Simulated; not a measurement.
## Two states of GdGaSiAu2

```
Au Si Ga Gd
1.0
    -0.00139    4.30140   -0.01489
     4.27810   -0.00139   -0.01344
     2.15426    2.16762   -5.12022
Au Si Ga Gd
2 1 1 1
Direct
  0.76933 0.24488 0.48673
  0.22376 0.75473 0.49985
  0.36788 0.38663 0.24695
  0.65162 0.61369 0.74288
  0.98996 0.01744 0.02081
```

Single point with PBE. Cutoff 420 eV, PAW datasets, 5×5×4 (shifted by 0, 0.5, 0 steps) k mesh, fermi-dirac filling (width 0.1 eV).

State A: no moments (no spin polarisation). State B: Gd5 up (collinear spin).

**Question.** Compare the two self-consistent states.

**Answer.** State B is lower by 1497.3 meV an atom at zero smearing; in free energy at this smearing B lies -1414.7 meV an atom from A.

| state | free energy (meV/atom) | largest moment in a small sphere (μB) | net moment (μB/cell) | gap on mesh (eV) | pressure (GPa) | largest force (eV/Å) |
| --- | --- | --- | --- | --- | --- | --- |
| A | 1414.7 | 0.00 | 0.00 | metal | 10.4 | 3.80 |
| B | 0.0 | 6.93 | 7.01 | metal | 9.9 | 3.86 |

Origin: a cell with a point defect, so it need not be a known compound. Caveats: the k mesh is coarse if the cell is a metal; atoms or cell far from equilibrium; f shells without a U or exact exchange are poorly placed; open f shell without moments.

Timing: of two timed runs behind this (inputs of 5 atoms), the shorter took 70 s of wall time and the longer 85 s, on one thread (processor not recorded). The program was a development build.
